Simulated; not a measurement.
# Ga2TeAs2: competing structures

Level of theory: DFT PBE, scalar-relativistic, plane waves, PAW. All cells share a 420 eV cutoff and Γ-centred k meshes spaced at most about 0.3 Å⁻¹ (about 0.25 or finer for metals, 2π included). No spin polarisation.

Formation energies are uncorrected and refer to the elements' standard structures at the same level.

These are static total energies at zero pressure. Larger cells and other orderings weren't all tried, so the list isn't exhaustive. For metals, differences of a few meV/atom aren't resolved. Weakly bound directions are ill-defined at this level, which has no dispersion term (P6/mmm), and this can change margins and order among such cells. These runs have no spin–orbit coupling, which can matter for Te. The reference forms of As and Te are held partly by dispersion forces, which this level lacks.

Invented guesses were relaxed alike, and ends that match in structure were merged. ΔE counts from the first row. Coordination counts As or Te atoms around Ga (for each partner element, those within 1.25 times its shortest distance or 1.15 times the sum of covalent radii, where it is the nearest in units of that sum or under 1.3; a plus sign parts groups by distance over the sum of covalent radii; the shortest distance is added where it exceeds 1.18 times the sum of covalent radii). The ends were matched against large subsets of the Crystallography Open Database and the Materials Project, so a missing match doesn't prove that a structure is unreported.

```csv
#,reached from,type and space group,atoms,Å³/atom,coordination,ΔE (meV/atom),gap on mesh (eV),in databases
1,Ho2Ni2Pb type (Cmmm),Cmmm (No. 65),5,24.4,Ga 8 from 3.1 Å,0,0.00,no match
2,random cell,P6mm (No. 183),5,23.6,Ga 5,46,0.00,no match
3,BaAs2Pd2 type (P4/mmm),P4/mmm (No. 123),5,21.6,Ga 4,101,0.00,no match
4,random cell,Cmmm (No. 65),5,24.7,Ga 1+4,104,0.00,no match
5,random cell,P6/mmm (No. 191),5,42.4,Ga 1,605,0.00,no match
```

The lowest: Space group Cmmm (No. 65), orthorhombic, a = 3.451 Å, b = 18.153 Å, c = 3.898 Å. Ga is surrounded by 4 As at 3.12 Å, 4 Te at 3.26 Å, 2 Ga at 3.45 Å, 3 Ga at 3.90–3.93 Å and 2 As at 3.94 Å; around Te lie 8 Ga at 3.26 Å, 2 Te at 3.45 Å, 2 As at 3.68 Å and 2 Te at 3.90 Å; around As lie 2 As at 2.43 Å, 4 Ga at 3.12 Å, 2 As at 3.45 Å, 1 Te at 3.68 Å, 2 As at 3.90 Å and 2 Ga at 3.94 Å. Its energy over the elements is +0.09 eV/atom. It can't be a ground state, since the elements alone are lower. An observed structure of this formula, if there is one, may be missing.

```cif
data_structure
_symmetry_space_group_name_H-M 'Cmmm'
_symmetry_Int_Tables_number 65
_cell_length_a 3.4508
_cell_length_b 18.1533
_cell_length_c 3.8985
_cell_angle_alpha 90.000
_cell_angle_beta 90.000
_cell_angle_gamma 90.000
_cell_volume 244.21
loop_
_atom_site_label
_atom_site_type_symbol
_atom_site_symmetry_multiplicity
_atom_site_Wyckoff_symbol
_atom_site_fract_x
_atom_site_fract_y
_atom_site_fract_z
_atom_site_occupancy
Ga1 Ga 4 j 0.00000 0.60835 0.50000 1
Te1 Te 2 a 0.00000 0.00000 0.00000 1
As1 As 4 i 0.50000 0.70291 0.00000 1
```

The second: Space group P6mm (No. 183), hexagonal, a = 4.930 Å, c = 5.602 Å. Around Ga lie 1 As at 2.60 Å, 3 Ga at 2.85 Å, 3 Te at 2.95 Å and 1 As at 3.00 Å; Te has 6 Ga at 2.95 Å; around As lie 1 Ga at 2.60 Å, 3 As at 2.85 Å and 1 Ga at 3.00 Å. Counting As or Te atoms around Ga, the first has Ga 8 from 3.1 Å and the second has Ga 5. The first holds As–As chains (shortest 2.43 Å); in the second the shortest As–As distance is 2.85 Å, near bonding range too. Cells relaxed within their symmetry can be saddle points. Some types were kept out of the candidates beforehand, so the set may lack a known form.
